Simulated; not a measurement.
The calculation used an electronic-structure code, DFT PBE, scalar-relativistic, plane waves, PAW. All cells share a 420 eV cutoff and Γ-centred k meshes spaced at most about 0.3 Å⁻¹ (about 0.25 or finer for metals, 2π included). No spin polarisation.

All energies are static (0 K, no zero-point motion).

Compare these two cells of NaCa4Lu3, each relaxed at this level.

A.

```xyz
8
Lattice="3.6069 0.0000 0.0000 0.0000 3.6069 0.0000 0.0000 0.0000 22.0025" Properties=species:S:1:pos:R:3 pbc="T T T"
Na    1.8034    1.8034    0.0000
Ca    0.0000    0.0000   19.0519
Ca    0.0000    0.0000    2.9506
Ca    0.0000    0.0000    8.3009
Ca    0.0000    0.0000   13.7016
Lu    1.8034    1.8034    5.5924
Lu    1.8034    1.8034   11.0012
Lu    1.8034    1.8034   16.4101
```

B.

```xyz
8
Lattice="-2.9988 2.9988 7.8278 2.9988 -2.9988 7.8278 2.9988 2.9988 -7.8278" Properties=species:S:1:pos:R:3 pbc="T T T"
Na    0.0000    0.0000    0.0000
Ca    0.0000    2.9988    1.9762
Ca    2.9988    0.0000    1.9762
Ca    2.9988    0.0000    5.8516
Ca    0.0000    2.9988    5.8516
Lu    0.0000    0.0000   11.6238
Lu    0.0000    0.0000    4.0318
Lu    0.0000    0.0000    7.8278
```

**Question.** Which would you expect to be lower, and how large is the difference?

**Answer.** A is lower, by 61 meV/atom. A has space group P4/mmm (No. 123), 35.8 Å³/atom and no gap on its mesh; B has space group I4/mmm (No. 139), 35.2 Å³/atom and no gap. Counting all near atoms (those within 1.25 times the shortest distance at each site; a plus sign parts nearer from farther groups; a slash parts the counts of unlike sites), A has Na 12, Ca 12, Lu 12 and B has Na 8+6, Ca 14, Lu 10+4/14. Even the lower one lies +0.17 eV/atom against the reference forms of the elements (uncorrected), so neither is stable at this level. In A, Na has 4 Na at 3.61 Å and 8 Ca at 3.90 Å; around Ca on its first site lie 4 Ca at 3.61 Å, 4 Lu at 3.67 Å and 4 Na at 3.90 Å; Lu on a site of symmetry 4mm has 4 Lu at 3.61 Å and 8 Ca at 3.67–3.72 Å; 2 more sites not described. In B, around Na lie 8 Ca at 3.59 Å and 6 Lu at 4.03–4.24 Å; Ca is surrounded by 6 Lu at 3.51–3.64 Å, 2 Na at 3.59 Å, 2 Ca at 3.88–3.95 Å and 4 Ca at 4.24 Å; around Lu on a site of symmetry 4mm lie 8 Ca at 3.51–3.64 Å, 1 Lu at 3.80 Å, 1 Na at 4.03 Å and 4 Lu at 4.25 Å; 1 more site not described. Both come from invented guesses.

Cells relaxed within their symmetry can be saddle points.
